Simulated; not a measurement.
# FeAgO2 (R-3m): magnetic orders compared

An exercise on one series of results from a longer session: the logs are not shown, and one member is left open.

Computed with an electronic-structure code (DFT PBE+U (U_eff = 4 eV on Fe 3d), scalar-relativistic, plane waves, PAW, unless a step's input says otherwise).

## The system as given

Symmetry: R-3m, No. 166, trigonal system. Conventional cell: a = 3.091 Å, b = 3.091 Å, c = 18.812 Å, α = 90.00°, β = 90.00°, γ = 120.00°. Around Fe (site symmetry -3m) lie 6 O at 2.06 Å. Ag (site symmetry -3m) has 2 O at 2.10 Å as nearest neighbours. O (site symmetry 3m) is surrounded by 3 Fe at 2.06 Å and 1 Ag at 2.10 Å.

Structure file:

```
Fe Ag O
1.0
     1.54564    0.89238    6.27076
    -1.54564    0.89238    6.27076
     0.00000   -1.78475    6.27076
Fe Ag O
1 1 2
Direct
  0.50000 0.50000 0.50000
  0.00000 0.00000 0.00000
  0.11160 0.11160 0.11160
  0.88840 0.88840 0.88840
```

This cell comes from an earlier session at PBE+U (U_eff = 4 eV on Fe 3d): 12.974 Å³/atom at -0.01 GPa, on a 8×8×8 mesh.

Set-up of the first run:

Contents of input.yaml:

```yaml
crystal:
  lattice:
    - [1.5456394913, -0.8923753764, 12.5415100738]
    - [0.0, 1.7847507527, 12.5415100738]
    - [-1.5456394913, -0.8923753764, 12.5415100738]
  atoms:
    - { symbol: Fe, position: [0.25, 0.25, 0.25], spin: 5.0 }
    - { symbol: Ag, position: [0.0, 0.0, 0.0] }
    - { symbol: O, position: [0.055800467, 0.055800467, 0.055800467] }
    - { symbol: O, position: [0.444199533, 0.444199533, 0.444199533] }
    - { symbol: Fe, position: [0.75, 0.75, 0.75], spin: -5.0 }
    - { symbol: Ag, position: [0.5, 0.5, 0.5] }
    - { symbol: O, position: [0.555800467, 0.555800467, 0.555800467] }
    - { symbol: O, position: [0.944199533, 0.944199533, 0.944199533] }
basis:
  ecutwfc: 420
  ecutrho_ratio: 4
kpoints:
  mp_grid: { grid: [5, 5, 5] }
hamiltonian:
  xc: pbe
  hubbard: { sites: [{ species: Fe, l: d, u_eff: 4.0 }] }
scf:
  occupations: { method: gaussian, width: 0.05 }
output:
  forces: true
  stress: true
  eigenvalues: true
  populations: true
  hubbard: { sites: [{ species: Fe, l: d }] }
magnetization:
  spin_polarized: true
```

Command:

```console
dft run input.yaml --threads 4 --pin off --max-ram 10240MiB --backend cpu --events-out ev --progress --plain --runs-dir out
```

Among the steps run: Coarse mesh, to find the state of the open shells; Antiferromagnetic, propagation vector (0, 0, 3/2); Antiferromagnetic, propagation vector (0, -1/2, 1/2); Antiferromagnetic, propagation vector (-1/2, 0, 1).

One table of the session follows, with a row left open; its other results are not shown here.

| order | above the lowest (meV/atom) | pressure (GPa) | gap on the mesh (eV) |
| --- | --- | --- | --- |
| ferromagnetic | 7.3 | 0.0 | 1.00 |
| antiferromagnetic, propagation vector (0, 0, 3/2) | 5.7 | -0.1 | 1.29 |
| antiferromagnetic, propagation vector (0, -1/2, 1/2) | 0.4 | -0.5 | 1.13 |
| antiferromagnetic, propagation vector (-1/2, 0, 1) | ? | ? | ? |

Estimate the missing values for antiferromagnetic, propagation vector (-1/2, 0, 1).

The run gave: above the lowest (meV/atom): 0.0; pressure (GPa): -0.5; gap on the mesh (eV): 1.12. In the column «above the lowest (meV/atom)» it is the lowest.

The first row is the run of the earlier session that started with parallel moments (-3300.6553 eV/atom).

The work goes on in this order: antiferromagnetic, propagation vector (-1/2, 0, 1), the lowest.

Caveats from the session: Only these orders were tried, at zero temperature; the one found in experiment may not be among them. Warnings in the runs' records: given moment on shells, stability check not made.

Wall time of the runs, where recorded: PBE+U fixed-volume relaxation (4 atoms), 6.7 s; PBE+U single point (6 runs, 8 atoms), 5.3 to 19 s each; PBE+U cell relaxation (8 atoms), 91 s. They ran on 4 threads of Arm Neoverse V1. The times give a sense of scale, and aren't a controlled comparison. The hosts were shared, and the program was a development build.
